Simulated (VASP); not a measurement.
**A VASP 6.6.1 single-point calculation on LiBr**

INCAR

```
NSW = 0
ISIF = 2
NBANDS = 12
ISMEAR = -1
PREC = Medium
GGA = PE
LASPH = .FALSE.
LREAL = .FALSE.
ENCUT = 520
LWAVE = .FALSE.
EDIFF = 1E-7
IMIX = 1
NELM = 96
AMIX = 0.2
IBRION = -1
LCHARG = .FALSE.
SIGMA = 0.02
```

KPOINTS

```
KPOINTS created by Atomic Simulation Environment
0
Gamma
8 8 8
0 0 0
```

POSCAR

```
Li Br
 1.0000000000000000
     0.0000000000000000    2.6984715710999998    2.7719354063999999
     2.6984715710999998    0.0000000000000000    2.7719354063999999
     2.6984715710999998    2.6984715710999998    0.0000000000000000
 Li  Br
   1   1
Cartesian
  0.0000000000000000  0.0000000000000000  0.0000000000000000
  2.6984715710999998  2.6984715710999998  2.7719354063999999
```

The recommended PBE PAW datasets give the neutral cell 10 valence electrons.

Command

```
mpirun -np 1 vasp_std
```

How does this run end, and what does it give?

It converged. Results: gap between bands v and c on the k mesh 5.04 eV; least direct gap on the k mesh 5.04 eV; pressure 1.0 GPa. Band v is the last that the valence electrons fill when counted band by band, and c is the next.

OSZICAR

```
N       E                     dE             d eps       ncg     rms          rms(c)
DAV:   1     0.414812826160E+02    0.41481E+02   -0.38103E+03  1416   0.747E+02
DAV:   2    -0.401807296313E+01   -0.45499E+02   -0.43607E+02  1784   0.135E+02
DAV:   3    -0.659548165582E+01   -0.25774E+01   -0.25682E+01  1904   0.337E+01
DAV:   4    -0.666410788205E+01   -0.68626E-01   -0.68593E-01  1916   0.524E+00
DAV:   5    -0.666487883458E+01   -0.77095E-03   -0.77095E-03  1904   0.489E-01    0.198E+00
DAV:   6    -0.664526675126E+01    0.19612E-01   -0.15047E-02  1880   0.572E-01    0.158E+00
DAV:   7    -0.663756703688E+01    0.76997E-02   -0.80800E-03  1896   0.440E-01    0.129E+00
DAV:   8    -0.663511611868E+01    0.24509E-02   -0.37259E-03  2016   0.312E-01    0.106E+00
DAV:   9    -0.663479510858E+01    0.32101E-03   -0.18585E-03  2044   0.225E-01    0.868E-01
DAV:  10    -0.663525958679E+01   -0.46448E-03   -0.96336E-04  1936   0.169E-01    0.709E-01
...
DAV:  32    -0.663884915869E+01   -0.14140E-05   -0.16570E-07  1724   0.272E-03    0.638E-03
DAV:  33    -0.663885017288E+01   -0.10142E-05   -0.11704E-07  1680   0.227E-03    0.518E-03
DAV:  34    -0.663885090028E+01   -0.72740E-06   -0.83068E-08  1640   0.191E-03    0.422E-03
DAV:  35    -0.663885142197E+01   -0.52170E-06   -0.59001E-08  1540   0.160E-03    0.344E-03
DAV:  36    -0.663885179611E+01   -0.37414E-06   -0.41704E-08  1500   0.135E-03    0.281E-03
DAV:  37    -0.663885206441E+01   -0.26830E-06   -0.29339E-08  1324   0.113E-03    0.230E-03
DAV:  38    -0.663885225676E+01   -0.19235E-06   -0.20904E-08  1012   0.979E-04    0.188E-03
DAV:  39    -0.663885239480E+01   -0.13804E-06   -0.15229E-08   892   0.856E-04    0.155E-03
DAV:  40    -0.663885249375E+01   -0.98955E-07   -0.10788E-08   856   0.724E-04
   1 F= -.66388525E+01 E0= -.66388525E+01  d E =-.428544E-12
```

Standard output (part)

```
POSCAR found type information on POSCAR LiBr
 POSCAR found :  2 types and       2 ions
 LDA part: xc-table for (Slater+PW92), standard interpolation
 POSCAR, INCAR and KPOINTS ok, starting setup
 WAVECAR not read
 entering main loop
```

On sound settings PBE gives a gap of 5.04 eV on its mesh and a pressure of 1.0 GPa for the intended cell.

Cost: the VASP run behind this (2 atoms in its input) took 31 s (wall time) on one MPI rank of Intel Xeon Platinum 8488C. The host was shared with other jobs, which can slow a run.
